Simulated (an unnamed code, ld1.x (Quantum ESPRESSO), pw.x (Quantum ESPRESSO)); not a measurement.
**From atom to crystal: TM potential for beryllium (Be)**

ld1.x (Quantum ESPRESSO) 7.5 input, shortened:

```
&input
   title='Be', zed=4., rel=1, dft='PW', iswitch=3,
   config='[He] 2s2 2p0 3d-2'
 /
 &inputp
   pseudotype=2, tm=.true., lloc=-1, rcloc=2.00,
   nlcc=.true., rcore=1.40
 /
3
2S  1  0   2.00   0.00  1.95  1.95  0.0
2P  2  1   0.00   0.00  4.20  4.20  0.0
3D  3  2  -2.00  -0.10  4.40  4.40  0.0
 &test
   configts(1)='2s2 2p0'
 /
```

Atomic tests: cutoffs needed: 10 Ry and 25 Ry (the cutoffs (Ry, on a coarse ladder) from which the occupation-weighted sum of valence levels, in a spherical-Bessel basis at the reference potential, stays within 10 and 1 mRy of its value at 400 Ry); ghost test: no extra level below or beside the all-electron valence levels (s, p, d, f tested) (spherical-Bessel basis up to 400 Ry, 20 bohr box); largest excitation error: -170 meV (all-electron minus pseudo) for 2s0 2p1, out of 5 test configurations.

Crystal test: bcc Be in pw.x 7.5, no spin, 18³ k-points, Fermi–Dirac smearing 0.01 Ry, cutoffs 50/200 Ry. The reference is all-electron LAPW (unnamed code) with the same functional, mesh and smearing; V0 and B0 come from Birch–Murnaghan fits to the pressures at five volumes. Errors are pseudo minus all-electron; Δ is the rms difference of the E(V) curves that follow from these fits, minima aligned, over ±6 % about the mean V0. Mesh and smearing are coarse, so the numbers serve the comparison and aren't converged zero-temperature values; the lattice is a test structure that the element need not adopt.

```csv
V (Å³/atom),P all-electron (GPa),P pseudo (GPa)
7.090,7.22,-87.18
7.276,3.34,-84.46
7.463,-0.13,-81.75
7.650,-3.25,-79.09
7.836,-6.04,-76.49
```

All-electron: a0 = 2.461 Å (V0 = 7.46 Å³/atom), B0 = 132.0 GPa.

Pseudopotential: mean pressure error (GPa): -82.02. The pressure does not cross zero within the volumes sampled, so no fit is given. The largest radius (4.40 bohr) exceeds half the bond length (2.01 bohr), so the spheres overlap, which is one possible source of error among others. This is a poor potential for the solid. The pseudo pressure rises with volume over the whole range, a mechanical instability.

Question: At the middle volume, how do free energy and pressure move when the wave cutoff is lowered (ecutrho kept at four times it)?

Answer:

```csv
cutoff (Ry),shift of F (meV/atom),shift of P (GPa)
22,+5.9,-0.07
30,+1.7,-0.14
40,+0.1,-0.01
```

The run at the middle volume (195 k-points, 5 iterations) took about 4 s on one core of a shared host (Intel(R) Xeon(R) 6975P-C, 192 threads, 378 GiB, load 104).
